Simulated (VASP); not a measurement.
BiSe, 4 atoms in the cell. The structure is orthorhombic, space group Cmcm (No. 63). The conventional cell has a = 4.122 Å, b = 11.182 Å, c = 4.285 Å, α = 90.00°, β = 90.00°, γ = 90.00°. Around Bi (site symmetry m2m) lie 5 Se at 2.64 to 2.98 Å. Se (site symmetry m2m) is surrounded by 5 Bi at 2.64 to 2.98 Å. The cell was built by a generator and needn't be a form met in nature.

```yaml
Program: VASP 6.6.1
Task: relaxation of cell and atoms
Functional: LDA
Potentials_or_basis: VASP PAW LDA potentials, release 64 (Bi_d, Se)
Cutoff: 600 eV
k_mesh: 8 × 8 × 6
Occupations: gaussian, width 0.03 eV
Spin: no spin polarisation
Target_pressure: 11 GPa
Further_INCAR_settings: ALGO = Normal; EDIFF = 1e-06; IBRION = 2; EDIFFG = -0.01; NSW = 90; ISIF = 3
Target_pressure: 11 GPa
```

Potentials or basis: VASP PAW LDA potentials, release 64 (Bi_d, Se).

Launch:

```bash
$ cat potpaw_LDA.64/Bi_d/POTCAR potpaw_LDA.64/Se/POTCAR > POTCAR
$ mpirun -np 1 vasp_std > vasp.out
```

Hardware: 1 thread of Intel(R) Xeon(R) Platinum 8488C (Sapphire Rapids) (shared host).

Task: Estimate the wall time of this run.

Result: Wall time 100 min on 1 thread of Intel(R) Xeon(R) Platinum 8488C (Sapphire Rapids), on a shared host, peak memory 0.45 GiB. Counts: scf iterations 368, k points 84, ion steps 58.
